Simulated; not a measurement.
**Relaxing chromium (simple cubic)**

Theory: DFT, LDA (PW92), plane waves (420 eV) with PAW, scalar-relativistic. (PAW data from PBE, frozen cores regenerated.)

k-point mesh 13×13×13, Fermi-Dirac smearing 0.1 eV, no spin polarisation. Cell and atoms relax.

Starting structure:

```yaml
crystal:
  lattice:
    - [2.34843, 0.00000, 0.00000]
    - [0.00000, 2.34843, 0.00000]
    - [0.00000, 0.00000, 2.34843]
  atoms:
    - { symbol: Cr, position: [0.00000, 0.00000, 0.00000] }
```

The pressure at the start is -16.2 GPa. By how much does the volume change?

From 12.95 to 11.89 Å³ per atom, -8.2 %. The final cell has a = 2.282 Å.

How much energy does the relaxation gain?

58.0 meV per atom.

Path of the relaxation (the plane waves are chosen anew near the end, which can shift the energy a little):

```tsv
step	E − E(final) (meV/atom)	V (Å³/atom)	P (GPa)	max force (eV/Å)
0	58.01	12.952	-16.20	0.000
1	5.65	12.213	-5.71	0.000
2	-0.38	11.845	0.88	0.000
3	-0.47	11.893	-0.04	0.000
4	0.00	11.893	-0.12	0.000
5	0.00	11.887	0.00	0.000
6	0.00	11.887	0.00	0.000
```

Spin polarisation is off here; a magnetic state may lie lower.

Run time: the run behind this took 2.8 s of wall time on 2 threads of Intel Xeon Platinum 8375C (Ice Lake). Command: `dft run input.yaml --threads 2 --pin off --max-ram 5120MiB --backend cpu --events-out ev --progress --plain --runs-dir out`. The host was shared, and the program was a development build.
